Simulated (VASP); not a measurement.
A run of VASP 6.6.1:

File POSCAR:

```
Zn2TeS
1.0
    3.9654433445      0.0000000000      0.0000000000
   -1.9827216723      3.4341746736      0.0000000000
    0.0000000000      0.0000000000      6.7801769428
S Te Zn
1 1 2
Direct
    0.6666666667      0.3333333333     -0.0012317605
    0.3333333333      0.6666666667      0.4915730243
    0.6666666667      0.3333333333      0.6570393659
    0.3333333333      0.6666666667      0.1026193703
```

File INCAR.step1:

```
ALGO     = Normal         # electronic algorithm
EDIFF    = 1E-4           # SCF threshold, eV
ENCUT    = 520            # plane-wave cutoff, eV
GGA      = PE             # functional
ISMEAR   = 0              # smearing method
LASPH    = T              # aspherical terms in the spheres
LCHARG   = F              # write CHGCAR
LREAL    = F              # projectors in reciprocal space
LWAVE    = T              # write WAVECAR
NBANDS   = 26             # bands
NELM     = 80             # most SCF steps
PREC     = Accurate       # precision mode
SIGMA    = 0.01           # smearing width, eV
```

The input INCAR.step2:

```
ALGO     = Normal         # electronic algorithm
EDIFF    = 1E-6           # SCF threshold, eV
ENCUT    = 520            # plane-wave cutoff, eV
ISIF     = 2              # what is computed and relaxed
ISMEAR   = 0              # smearing method
ISTART   = 1            
LASPH    = T              # aspherical terms in the spheres
LCHARG   = T              # write CHGCAR
LELF     = T              # ELF
LMIXTAU  = T            
LREAL    = F              # projectors in reciprocal space
LVHAR    = T            
LWAVE    = F              # write WAVECAR
METAGGA  = R2SCAN         # meta-GGA
NBANDS   = 26             # bands
NELM     = 80             # most SCF steps
PREC     = Accurate       # precision mode
SIGMA    = 0.01           # smearing width, eV
```

The input KPOINTS:

```
k-points
0
Gamma
  12 12 4
```

Potentials or basis: VASP PAW PBE potentials, release 64 (S, Te, Zn).

The run is started by

```sh
$ cat potpaw_PBE.64/S/POTCAR potpaw_PBE.64/Te/POTCAR potpaw_PBE.64/Zn/POTCAR > POTCAR
$ cp INCAR.step1 INCAR
$ mpirun -np 1 vasp_std > vasp.out
$ cp INCAR.step2 INCAR
$ mpirun -np 1 vasp_std > vasp.out
```

Hardware: 1 thread of AMD EPYC 9R45 96-Core Processor (Zen 5), with other jobs on the host.

**Question.** Estimate the wall time of this run.

**Answer.** Wall time 6 min on 1 thread of AMD EPYC 9R45 96-Core Processor (Zen 5) (shared host), peak memory 0.3 GiB. Counts: scf iterations 10, k points 69.
